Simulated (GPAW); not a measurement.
Runs of GPAW 26.7.0 on CeO. Symmetry: F-43m, No. 216, cubic system. The conventional cell has a = 5.266 Å, b = 5.266 Å, c = 5.266 Å, α = 90.00°, β = 90.00°, γ = 90.00°. Ce (site symmetry -43m) is surrounded by 4 O at 2.28 Å. O (site symmetry -43m) has 4 Ce at 2.28 Å as nearest neighbours. The cell comes from a database or a generator and needn't be the stable form of this composition.

```tsv
level	spin	U	fixed moment (μB)	start of the occupation matrix	random start of the orbitals	symmetry	cycles with the matrix held	gap on the mesh (eV)	pressure (GPa)	moment (μB)
PBE+U	collinear, ferromagnetic start	Ce f U = 5 eV	-	atoms	-	-	-	none	19.1	1.50
PBE+U	off	Ce f U = 5 eV	-	atoms	-	-	-	none	(a)	-
PBE	collinear, ferromagnetic start	-	-	atoms	-	-	-	none	12.5	(b)
PBE+U	collinear, random start	Ce f U = 6 eV	-	atoms	yes	point_group=False	-	none	20.5	1.51
PBE+U	collinear, random start	Ce f U = 6 eV	1.19	atoms	-	-	-	-	20.4	1.19
PBE+U	collinear, ferromagnetic start	Ce f U = 6 eV	-	atoms	-	-	-	none	20.5	1.51
PBE+U	collinear, ferromagnetic start	Ce f U = 5 eV	-	spherical	-	point_group=False	16	none	19.1	1.50
PBE+U	off	Ce f U = 6 eV	-	atoms	-	-	-	none	14.6	-
```

Alike in all rows: task single point from a typed occupation; potentials or basis GPAW PAW data sets (gpaw-data 1.2.1), pw; cell as given; k mesh 6 × 6 × 6; cutoff (eV) 600; smearing gaussian 0.05 eV.

**Question.** Estimate the missing entries.

**Answer.** (a) 14.4; (b) 1.87.

Caveats: the cutoff is short for stress and forces, so pressures can be off by a GPa or more; one-centre terms of the f shell are cut off; the magnetic or orbital state may not be the lowest (some runs); spin-orbit coupling is left out, which moves the levels of the heavy elements (some runs); U without spin polarisation on a metal has little footing (some runs); without U or exact exchange the f levels are misplaced, which can close gaps and shift moments and volumes (some runs); the total moment is fixed, so each spin has its own Fermi level (some runs).

A k mesh can miss the band edges, and the runs leave out spin-orbit coupling on Ce.

A gap of «none» marks a metal or a gap under the smearing width.

Cost: 8 timed runs behind this (inputs of 2 atoms) took 42 s to 13 min of wall time each (median 84 s), on one thread of Intel Xeon 6975P-C (Granite Rapids) or Intel Xeon at 2.5 GHz (Skylake/Cascade Lake). The hosts were shared, so the times are rough.
